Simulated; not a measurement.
Method: DFT PBE, scalar-relativistic, plane waves, PAW. All cells share a 420 eV cutoff and Γ-centred k meshes spaced about 0.3 Å⁻¹ or finer (0.25 for metals, 2π included). Collinear spin where magnetic atoms keep a moment.

A search over trial structures of CrC5 gave this relaxed cell. It has ferromagnetic moments up to 0.5 μB.

```
CELL_PARAMETERS angstrom
2.49494 0.00000 0.00000
-1.24747 2.16068 0.00000
0.00000 0.00000 22.54489
ATOMIC_POSITIONS crystal
Cr 0.66667 0.33333 0.54597
Cr 0.33333 0.66667 0.45403
C 0.00000 0.00000 0.81380
C 0.66667 0.33333 0.81378
C 0.33333 0.66667 0.00001
C 0.66667 0.33333 0.99999
C 0.00000 0.00000 0.18620
C 0.33333 0.66667 0.18621
C 0.00000 0.00000 0.63343
C 0.33333 0.66667 0.63299
C 0.00000 0.00000 0.36657
C 0.66667 0.33333 0.36701
```

Wave vectors count in units of this cell's reciprocal vectors.

Task: Is this structure dynamically stable?

Result: No. The phonons at Γ go imaginary, to 123i cm⁻¹ at q = (0.00, 0.00, 0.00). (Phonon run: 12×12×2 k mesh, Gaussian smearing of 0.10 eV.) With atoms moved at random and symmetry off, it falls by 89 meV/atom into P1 (No. 1). Conventional cell: a = 2.486 Å, b = 2.486 Å, c = 23.234 Å, α = 89.5°, β = 89.0°, γ = 60.6°. Around Cr on its first site lie 1 C at 2.10 Å, 8 Cr at 2.40–2.51 Å and 3 C at 2.44–2.51 Å; Cr on its second site has 1 C at 2.10 Å, 8 Cr at 2.40–2.51 Å and 3 C at 2.44–2.51 Å; around C on its first site lie 3 C at 1.43–1.44 Å; C on its second site is surrounded by 3 C at 1.43–1.44 Å; 8 more sites not described.

```
Cr C
1.0
     2.48577    0.00000    0.00000
     1.22164    2.16486    0.00000
     0.40376    0.01416   23.23040
Cr C
2 10
Direct
  0.74644 0.73304 0.54400
  0.29251 0.26568 0.45604
  0.99160 0.97983 0.81556
  0.65782 0.64604 0.81556
  0.31931 0.33563 0.99995
  0.65312 0.66944 0.99994
  0.96376 0.01954 0.18442
  0.29755 0.35333 0.18443
  0.41475 0.41468 0.63117
  0.74748 0.74791 0.63448
  0.62420 0.58406 0.36888
  0.29147 0.25082 0.36557
```

Weakly bound directions are ill-defined at this level, which has no dispersion term. Phonons of metals hang on the k mesh and the smearing.

Wall time of the runs, where recorded: PBE cell relaxation (2 runs, 12 atoms), 3 to 5 min each on 1 to 4 threads; PBE phonon run, 4.9 min on 3 threads. They ran on Intel Xeon 6975P-C (Granite Rapids). Launch command of the longest: `dft run input.yaml --threads 1 --pin off --max-ram 2560MiB --backend cpu --events-out ev --progress --plain --runs-dir out`. Each time covers all that its run computed. The hosts were shared, and the program was a development build.
